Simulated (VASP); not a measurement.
A run of VASP 6.6.1:

The input POSCAR:

```
ZrO2
1.0
    3.1308994373      0.0000000000      0.0000000000
   -1.5654497186      2.7114384494      0.0000000000
    0.0000000000      0.0000000000     29.6912573608
Zr O
1 2
Direct
    0.3333333333      0.6666666667      0.3031195308
    0.6666666667      0.3333333333      0.3420492487
    0.6666666667      0.3333333333      0.2641898129
```

File INCAR.step1:

```
SYSTEM = ZrO2
  PREC = Accurate
  ENCUT = 520
  ISMEAR = 0
  SIGMA = 0.01
  LREAL = .False.
  LASPH = .True.
  NELM = 100
  LDIPOL = .True.
  IDIPOL = 3
  DIPOL = 0.5 0.5 0.303
  NBANDS = 19
  GGA = PE
  ALGO = Normal
  EDIFF = 1E-4
  LWAVE = .True.
  LCHARG = .False.
```

INCAR.step2

```
SYSTEM = ZrO2
  PREC = Accurate
  ENCUT = 520
  EDIFF = 1E-6
  ISMEAR = 0
  SIGMA = 0.01
  LREAL = .False.
  LASPH = .True.
  NELM = 100
  ALGO = Normal
  ISIF = 2
  LWAVE = .False.
  LCHARG = .False.
  LDIPOL = .True.
  IDIPOL = 3
  DIPOL = 0.5 0.5 0.303
  METAGGA = R2SCAN
  LMIXTAU = .True.
  NBANDS = 19
  ISTART = 1
```

KPOINTS

```
Automatic mesh
0
Gamma
  12 12 1
  0 0 0
```

Potentials or basis: VASP PAW PBE potentials, release 64 (Zr_sv, O).

The run is started by

```console
$ cat potpaw_PBE.64/Zr_sv/POTCAR potpaw_PBE.64/O/POTCAR > POTCAR
$ cp INCAR.step1 INCAR
$ mpirun -np 1 vasp_std > vasp.out
$ cp INCAR.step2 INCAR
$ mpirun -np 1 vasp_std > vasp.out
```

Hardware: 1 thread of Intel(R) Xeon(R) 6975P-C (Granite Rapids), with other jobs on the host.

Problem. How long does it take, and how much memory?

Solution. Wall time 4.4 min on 1 thread of Intel(R) Xeon(R) 6975P-C (Granite Rapids) (shared host), peak memory 0.43 GiB. Counts: scf iterations 21, k points 19.
